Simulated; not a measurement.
# Relaxing FeCuTe₃

Computed with DFT r2SCAN, scalar-relativistic, plane waves, PAW. Cutoff 500 eV, Γ-centred k mesh, Gaussian smearing, collinear spin, first started from parallel moments.

The start puts FeCuTe₃ on the cubic perovskite structure type (Pm-3m, No. 221), with Fe in place of Sr, Cu in place of Ti, Te in place of O, at a guessed volume.

```
CELL_PARAMETERS angstrom
4.87669 0.00000 0.00000
0.00000 4.87669 0.00000
0.00000 0.00000 4.87669
ATOMIC_POSITIONS crystal
Fe 0.00000 0.00000 0.00000
Cu 0.50000 0.50000 0.50000
Te 0.00000 0.50000 0.50000
Te 0.50000 0.00000 0.50000
Te 0.50000 0.50000 0.00000
```

Cell and atoms relax at zero pressure; the relaxation can't lower the symmetry of the start. After a coarse first stage the cell is made exact in the group found at 0.06 Å.

Formation energies are uncorrected and refer to the elements' standard structures at the same level.

Problem. What does it relax into?

Solution. It keeps Pm-3m (No. 221). The result still has the cubic perovskite structure. Conventional cell: a = 5.144 Å. Around Fe lie 12 Te at 3.64 Å; Cu has 6 Te at 2.57 Å; around Te lie 2 Cu at 2.57 Å.

```cif
data_structure
_symmetry_space_group_name_H-M 'Pm-3m'
_symmetry_Int_Tables_number 221
_cell_length_a 5.1436
_cell_length_b 5.1436
_cell_length_c 5.1436
_cell_angle_alpha 90.000
_cell_angle_beta 90.000
_cell_angle_gamma 90.000
_cell_volume 136.08
loop_
_atom_site_label
_atom_site_type_symbol
_atom_site_symmetry_multiplicity
_atom_site_Wyckoff_symbol
_atom_site_fract_x
_atom_site_fract_y
_atom_site_fract_z
_atom_site_occupancy
Fe1 Fe 1 a 0.00000 0.00000 0.00000 1
Cu1 Cu 1 b 0.50000 0.50000 0.50000 1
Te1 Te 3 c 0.00000 0.50000 0.50000 1
```

Problem. What are its volume, energy, gap and moment?

Solution. The volume per atom is 27.22 Å³ and the density is 6.13 g/cm³. The energy over the elements is 0.84 eV/atom. The gap on the 8×8×8 mesh is 0 eV (a metal). The net moment per atom is 0.70 μB and the largest site moment is 3.55 μB.

The final run used a 8×8×8 mesh on its 5-atom cell and 0.10 eV smearing. For metals, differences of a few meV/atom aren't resolved. Spin–orbit coupling is left out. The magnetic state reached may not be the lowest. Symmetry constrained the relaxation, so the result can be a saddle point. The steps took of the order of 10 core-minutes in all.

Hardware used for the timed run behind this: one thread of Arm Neoverse V2. The host was shared, and the program was a development build.
